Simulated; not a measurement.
# Formation energy of GdCo2B2 in the ThCr2Si2-type structure

Method: r²SCAN, scalar-relativistic; collinear spin; PAW, 500 eV, Γ-centred 12×12×12 mesh, 0.05 eV Gaussian smearing. The datasets are the program's generated set soft_2.

The Crystallography Open Database holds a cell of this formula and space group, from which this one stands far in volume, proportions or bonds. The database's entry of this formula in the relaxed cell's space group, I4/mmm, has axes of 3.573 × 3.573 × 9.540 Å and 12.18 Å³/atom (1973), the relaxed one 3.541 × 3.541 × 9.572 Å and 12.01.

The structure is tetragonal, space group I4/mmm (No. 139). The conventional cell has a = 3.541 Å, b = 3.541 Å, c = 9.572 Å, α = 90.00°, β = 90.00°, γ = 90.00°. Around Gd (site symmetry 4/mmm) lie 10 B at 2.93 to 3.27 Å and 8 Co at 2.98 Å. Co (site symmetry -4m2) is surrounded by 4 B at 1.98 Å. B (site symmetry 4mm) has 4 Co at 1.98 Å as nearest neighbours. (Shells end 15 % past the nearest neighbour.)

The elements were computed in their standard states with the same datasets, cutoff and functional. The compound's run is ferromagnetic, with site spin moments Gd 7.06; Co -0.06 μB. Total energies depend on the potentials used, so only differences within one code and one set of settings carry meaning.

Energy of the relaxed cell (5 atoms, smearing extrapolated to zero): -19924.880 eV. Elements, in eV/atom: Gd -9346.238, Co -5131.527, B -156.554.

**Question.** What is the formation energy?

**Answer.** [-19924.880 − (1 × -9346.238 + 2 × -5131.527 + 2 × -156.554)] / 5 = -0.50 eV/atom, or -48 kJ per mole of atoms.

The value is for 0 K, without zero-point energy. A negative value shows stability against the elements alone, not against other compounds or structures.

Without a U the 4f levels of Gd lie too near the Fermi level, so their share of the states there, and what hangs on it, is overstated. Scalar-relativistic only: spin–orbit splittings of the heavy atoms' levels are missing. The run wasn't fully tested for a lower electronic state. Site moments are of spin, integrated over atomic spheres.

Time and hardware: the run behind this (5 atoms in its input, 2 SCF iterations) needed 91 s (wall time) on 4 threads of Arm Neoverse V2, with a peak memory of 1.9 GiB. The command was `dft run input.yaml --threads 4 --pin off --max-ram 8192MiB --backend cpu --events-out ev --progress --plain --runs-dir out`. The host was shared with other jobs. The program was a development build.
